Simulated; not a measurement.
Theory: DFT PBE, scalar-relativistic, plane waves, PAW. All cells share a 420 eV cutoff and Γ-centred k meshes spaced about 0.3 Å⁻¹ or finer (0.25 for metals, 2π included). No spin polarisation.

Temperature and zero-point effects are left out.

Two forms of Ta2Al5 were relaxed alike.

A. Space group C2/m (No. 12), monoclinic, a = 7.299 Å, b = 4.892 Å, c = 7.399 Å, β = 117.7°. Ta is surrounded by 9 Al at 2.73–2.88 Å, 1 Ta at 2.77 Å, 2 Al at 3.41 Å and 2 Ta at 3.47 Å; Al on a site of symmetry m has 8 Al at 2.71–2.94 Å, 2 Ta at 2.84–2.88 Å, 2 Ta at 3.41 Å and 2 Al at 3.43 Å; Al on a second site of symmetry m has 6 Al at 2.71–2.94 Å, 4 Ta at 2.73–2.81 Å and 4 Al at 3.43 Å; around Al on a site of symmetry 2/m lie 4 Al at 2.76–2.84 Å, 6 Ta at 2.79–2.81 Å and 4 Al at 3.43 Å.

B. Space group C2/m (No. 12), monoclinic, a = 9.075 Å, b = 5.045 Å, c = 5.122 Å, β = 96.8°. Ta has 8 Al at 2.68–2.96 Å, 1 Ta at 2.85 Å, 1 Al at 3.22 Å, 2 Ta at 3.25 Å and 2 Al at 3.41 Å; Al on a site of symmetry 2 is surrounded by 6 Al at 2.46–2.71 Å, 2 Al at 2.87 Å, 2 Ta at 2.93 Å and 2 Ta at 3.41 Å; around Al on a site of symmetry m lie 7 Al at 2.64–2.84 Å and 4 Ta at 2.68–2.96 Å; Al on a site of symmetry 2/m has 2 Al at 2.69 Å, 4 Al at 2.87 Å, 4 Ta at 2.90 Å and 2 Ta at 3.22 Å.

Question: Which would you expect to be lower, and how large is the difference?

Answer: B is lower, by 10 meV/atom. A has space group C2/m (No. 12), 16.7 Å³/atom and no gap on its mesh; B has space group C2/m (No. 12), 16.6 Å³/atom and no gap. Counting all near atoms (those within 1.25 times the shortest distance at each site; a plus sign parts nearer from farther groups; a slash parts the counts of unlike sites), A has Ta 10+2, Al 10/10+4 and B has Ta 12, Al 10/11/10+2. Both come from trial cells of a structure search, whose lowest cell (P2/m, 17.0 Å³/atom) lies 128 meV/atom below the lower of the two.

For metals, differences of a few meV/atom aren't resolved. These runs have no spin–orbit coupling, which can matter for Ta. Cells relaxed within their symmetry can be saddle points. Some candidate types were left out of the draw beforehand, so a known form may be missing.

Timing: 3 of the runs behind this (PBE cell relaxation; inputs of 7 atoms) took 2.8 to 4.7 min of wall time each, on one thread of Arm Neoverse N1. Launch command: `dft run input.yaml --threads 1 --pin off --max-ram 2560MiB --backend cpu --events-out ev --progress --plain --runs-dir out`. The hosts were shared, so the times are rough. The program was a development build.
